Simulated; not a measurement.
# InGaAs2: how the settings move a single-point run

How sensitive is a single-point run of InGaAs2 to its settings? A reference run comes first, then five runs with altered input. The cell is built on a prototype (ordering on zincblende) and needn't be the phase found in nature.

Computed with an electronic-structure code (reference: DFT, PBEsol, plane waves, PAW, unless a step's input says otherwise).

3 further runs of the same task are left out: 3 that didn't finish.

## Step 1: The system as given

Symmetry: R3m, No. 160, trigonal system. The conventional cell has a = 4.166 Å, b = 4.166 Å, c = 20.455 Å, α = 90.00°, β = 90.00°, γ = 120.00°. Around Ga (site symmetry 3m) lie 4 As at 2.45 to 2.52 Å. Around In (site symmetry 3m) lie 4 As at 2.59 to 2.64 Å. As (site symmetry 3m) has 3 Ga at 2.52 Å and 1 In at 2.64 Å as nearest neighbours. Around As (site symmetry 3m) lie 1 Ga at 2.45 Å and 3 In at 2.59 Å.

Structure file:

```xyz
4
Lattice="2.0828 1.2025 6.8182 -2.0828 1.2025 6.8182 0.0000 -2.4051 6.8182" Properties=species:S:1:pos:R:3 pbc="T T T"
Ga    2.0828    1.2025    6.8159
In    0.0000    0.0000   10.2173
As    0.0000    0.0000    7.5751
As    0.0000    0.0000   18.0057
```

## Step 2: The reference run

File input.yaml:

```yaml
crystal:
  lattice:
    - [2.0828439992, 1.2025305436, 6.8182496381]
    - [-2.0828439992, 1.2025305436, 6.8182496381]
    - [0.0, -2.4050610872, 6.8182496381]
  atoms:
    - { symbol: Ga, position: [0.9998853149, -0.0001146851, -0.0001146851] }
    - { symbol: In, position: [0.4995097793, 0.4995097793, 0.4995097793] }
    - { symbol: As, position: [0.3703333143, 0.3703333143, 0.3703333143] }
    - { symbol: As, position: [0.8802715915, 0.8802715915, 0.8802715915] }
kpoints:
  mp_grid: { grid: [6, 6, 6] }
hamiltonian:
  xc: pbesol
scf:
  occupations: { method: fermi_dirac, width: 0.02 }
  n_extra_bands: 5
output:
  forces: true
  stress: true
  eigenvalues: true
  write_density: true
  write_potential: true
  elf: true
  volumetric_format: npy
```

Run with:

```console
$ dft run input.yaml --threads 4 --pin off --max-ram 3686MiB --backend cpu --events-out ev --progress --plain --runs-dir out
```

## Step 3: Changed: symmetry.detect false

Changes to input.yaml since step 2:

```diff
@@ -10,2 +10,3 @@
     - { symbol: As, position: [0.8802715915, 0.8802715915, 0.8802715915] }
+  symmetry: { detect: false }
 kpoints:
@@ -21,5 +22 @@
   eigenvalues: true
-  write_density: true
-  write_potential: true
-  elf: true
-  volumetric_format: npy
```

## Step 4: Changing settings: occupations.width 0.001

Changes to input.yaml since step 2:

```diff
@@ -15,3 +15,3 @@
 scf:
-  occupations: { method: fermi_dirac, width: 0.02 }
+  occupations: { method: fermi_dirac, width: 0.001 }
   n_extra_bands: 5
@@ -21,5 +21 @@
   eigenvalues: true
-  write_density: true
-  write_potential: true
-  elf: true
-  volumetric_format: npy
```

## Step 5: Changed: occupations.method cold, occupations.width 0.05

Changes to input.yaml since step 2:

```diff
@@ -15,3 +15,3 @@
 scf:
-  occupations: { method: fermi_dirac, width: 0.02 }
+  occupations: { method: cold, width: 0.05 }
   n_extra_bands: 5
@@ -21,5 +21 @@
   eigenvalues: true
-  write_density: true
-  write_potential: true
-  elf: true
-  volumetric_format: npy
```

## Step 6: Changed: ecutrho_ratio 12

Changes to input.yaml since step 2:

```diff
@@ -17,2 +17,3 @@
   n_extra_bands: 5
+  max_iter: 82
 output:
@@ -21,5 +22,3 @@
   eigenvalues: true
-  write_density: true
-  write_potential: true
-  elf: true
-  volumetric_format: npy
+basis:
+  ecutrho_ratio: 12
```

## Step 7: A run with other settings

Changes to input.yaml since step 2:

```diff
@@ -17,2 +17,3 @@
   n_extra_bands: 5
+  max_iter: 78
 output:
@@ -21,5 +22,4 @@
   eigenvalues: true
-  write_density: true
-  write_potential: true
-  elf: true
-  volumetric_format: npy
+magnetization:
+  spin_polarized: true
+  initial_magnetization: 0.5
```

(Steps that only read results are left out.)

**Question.** What will these runs give? Wanted: for each run, ending; energy change; pressure; gap; force.

As calculated:

| run | ending | energy change | pressure (GPa) | gap (eV) | force (eV/Å) | cycles | time |
| --- | --- | --- | --- | --- | --- | --- | --- |
| reference | converged | 0 | -0.4 | 0.00 | 0.04 | 8 | 4.5 s |
| 1: symmetry.detect false | converged | 0.0 meV/atom | -0.4 | 0.00 | 0.04 | 8 | 9.7 s |
| 2: occupations.width 0.001 | converged | 0.0 meV/atom (σ→0) | -0.4 | 0.00 | 0.04 | 9 | 3.6 s |
| 3: occupations.method cold, occupations.width 0.05 | converged | 0.0 meV/atom (σ→0) | -0.4 | 0.00 | 0.04 | 8 | 3.1 s |
| 4: ecutrho_ratio 12 | converged | 0.0 meV/atom | -0.4 | 0.00 | 0.04 | 8 | 3.5 s |
| 5: spin_polarized true, initial_magnetization 0.5 | converged | 0.0 meV/atom | -0.4 | 0.00 | 0.04 | 15 | 9.6 s |

Times don't compare one to one where runs were asked for different outputs or read a saved state (see the inputs); cycles may leave out searches for a lower state.

Residual by cycle in the longest SCF loop of each run; runs are numbered as in the table. The quantity is the density residual dr2, in eV.

| cycle | reference | run 1 | run 2 | run 3 | run 4 | run 5 |
| --- | --- | --- | --- | --- | --- | --- |
| 1 | 0.026 | 0.026 | 0.026 | 0.0259 | 0.026 | 1.34 |
| 2 | 0.00576 | 0.00577 | 0.00381 | 0.00577 | 0.00576 | 0.77 |
| 4 | 1.1e-4 | 1.1e-4 | 5.0e-4 | 1.1e-4 | 1.1e-4 | 0.0269 |
| 5 | 1.8e-5 | 1.8e-5 | 2.1e-4 | 1.8e-5 | 1.8e-5 | 0.00269 |
| 6 | 1.4e-6 | 1.5e-6 | 5.1e-5 | 1.4e-6 | 1.4e-6 | 0.00115 |
| 7 | 1.1e-7 | 1.1e-7 | 5.1e-6 | 1.1e-7 | 1.1e-7 | 1.5e-4 |
| 9 | - | - | 9.5e-8 | - | - | 2.5e-5 |
| 10 | - | - | - | - | - | 1.5e-6 |
| 11 | - | - | - | - | - | 5.5e-7 |
| 12 | - | - | - | - | - | 1.1e-7 |
| 14 | - | - | - | - | - | 8.4e-10 |
| 15 | - | - | - | - | - | 1.4e-10 |

**Reading.** Of the converged runs whose energies compare with the reference's, none moves it noticeably. Semilocal functionals close small gaps, so the missing gap need not be the real solid's. Of the variants the dearest is «symmetry.detect false» (9.7 s), the cheapest «occupations.method cold, occupations.width 0.05» (3.1 s), on a shared host.

Cost: 6 timed runs behind this (inputs of 4 atoms) took 3.1 to 9.7 s of wall time each (median 4.1 s), on 4 threads of Arm Neoverse V1. Of these: PBEsol single point, 4.5 s. The machines were shared, so the times are rough. The program was a development build.
